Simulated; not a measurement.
Method: DFT PBE, scalar-relativistic, plane waves, PAW. Cutoff 420 eV, Γ-centred meshes of about 0.25 Å⁻¹ or finer for metals and 0.3 Å⁻¹ for insulators (2π included), Gaussian smearing. No spin polarisation.

Relaxed structures of Ta5Cu, with energies over the first row. Coordination counts all near atoms (those within 1.25 times the shortest distance at each site; a plus sign parts nearer from farther groups; a slash parts the counts of unlike sites).

```
#    form                         sites  V (Å³/atom)           coordination  ΔE (meV/atom)
1    Cmme  Ta 4g, 4g, 4g, 4g, 4g; Cu 4g         17.4       Ta 12/8+6, Cu 12              0
2    Cmmm          Ta 4l, 4k, 2c; Cu 2a         17.4       Ta 12/8+6, Cu 12              3
3  P4/mmm          Ta 2h, 2g, 1d; Cu 1a         17.3  Ta 14/8+6/9+5, Cu 8+6              5
4  P4/mmm          Ta 2h, 2g, 1b; Cu 1c         17.4       Ta 12/4+8, Cu 12             71
5   P-3m1          Ta 2d, 2d, 1b; Cu 1a         17.4         Ta 8+6, Cu 8+6            104
```

A further structure, relaxed alike:

```
Ta Cu
1.0
     3.30114    0.00000    0.00000
     0.00000    3.30114    0.00000
     0.00000    0.00000   19.07212
Ta Cu
10 2
Direct
  0.00000 0.50000 0.10869
  0.50000 0.00000 0.19313
  0.50000 0.00000 0.89131
  0.00000 0.50000 0.80687
  0.50000 0.00000 0.72067
  0.00000 0.50000 0.63118
  0.50000 0.00000 0.54364
  0.50000 0.00000 0.36882
  0.00000 0.50000 0.45636
  0.00000 0.50000 0.27933
  0.50000 0.00000 0.03283
  0.00000 0.50000 0.96717
```

Problem. Where does it fall in the ranking, and at what energy?

Solution. It is the lowest, 33 meV/atom below row 1, with space group P4/nmm (No. 129) and 17.3 Å³/atom. Counting all near atoms, this cell has Ta 14/8+6/9+5, Cu 9+5 and row 1 has Ta 12/8+6, Cu 12. Ta on its first site has 5 Cu at 2.70–2.75 Å, 4 Ta at 2.84 Å and 5 Ta at 3.25–3.30 Å; Ta on its second site is surrounded by 8 Ta at 2.84–2.86 Å, 1 Cu at 3.06 Å and 5 Ta at 3.30–3.35 Å; around Ta on its third site lie 8 Ta at 2.86–2.89 Å and 6 Ta at 3.25–3.38 Å; Cu is surrounded by 4 Cu at 2.65 Å, 5 Ta at 2.70–2.75 Å, 1 Ta at 3.06 Å and 4 Cu at 3.30 Å; 2 more sites not described.

The k mesh leaves some 4 meV/atom of noise in the energy of each metallic cell. Spin–orbit coupling, which can matter for Ta, is left out. With atoms moved at random, the further cell came back. Row 1, row 2, row 3, row 4 and row 5 had no clear such test and can be saddle points. Some candidate types were left out of the draw beforehand, so a known form may be missing.

Run times: 6 of the runs behind this (PBE cell relaxation; inputs of 6 to 12 atoms) needed 3.5 to 22 min of wall time each (median 6.6 min), on one thread of Intel Xeon at 2.5 GHz (Skylake/Cascade Lake). Launch command: `dft run input.yaml --threads 1 --pin off --max-ram 2560MiB --backend cpu --events-out ev --progress --plain --runs-dir out`. The hosts were shared with other jobs. The program was a development build.
